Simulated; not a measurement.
KH, NiAs type, relaxed with r2SCAN in a PAW code: space group P6_3/mmc (No. 194), hexagonal; a = 3.896 Å, c = 6.864 Å in the conventional setting, 22.56 Å³ an atom. Around K lie 6 H at 2.83 Å; around H lie 6 K at 2.83 Å. The primitive cell holds 4 atoms in 90.24 Å³. The calculation is spin-unpolarised, and the structure need not be a phase that has been made.

Computed values: PBE gives a gap of 3.43 eV and PBE0 (25 % exact exchange) 5.21 eV; one over PBE's mean ε∞ is 0.365. HSE06 (6×6×4) gives a least gap of 4.48 eV and a least direct gap of 4.58 eV. r2SCAN's ε∞ is 2.58.

**Taking the gap as linear in the share of unscreened exchange, estimate the gap of the hybrid whose share is 1/ε∞.** The slope is (5.21 − 3.43)/0.25 = 7.12 eV per unit share, so E_g ≈ 3.43 + 7.12 × 0.365 = 6.03 eV. The run with that share gives 6.05 eV (6×6×4 mesh), +0.02 eV from the straight line.

**At what wavelength does absorption set in by HSE06, excitons left aside?** λ = 1239.84 eV nm/E: 277 nm for the least gap, where it needs phonons and is weak, and 271 nm for direct transitions. That lies in the ultraviolet, so by this gap the crystal is transparent to visible light.

**What refractive index and reflectivity at normal incidence follow, below the gap and above the phonons?** n = √2.58 = 1.606; R = ((n − 1)/(n + 1))² = (0.606/2.606)² = 5.4 % a face.

The meshes of the hybrids are coarse, so their gaps aren't converged to the digits shown.

Run times: 9 timed runs behind this (inputs of 4 atoms) needed 4.8 s to 3.7 min of wall time each (median 39 s), on 2 threads of Intel Xeon at 2.5 GHz (Skylake/Cascade Lake). For example: PBE band structure, 7.8 s; r2SCAN relaxation, 34 s; PBE relaxation, 37 s; PBE0 single point, 3.3 min; HSE06 single point, 3.7 min. Each time covers all that its run computed. The hosts were shared with other jobs. The program was a development build.
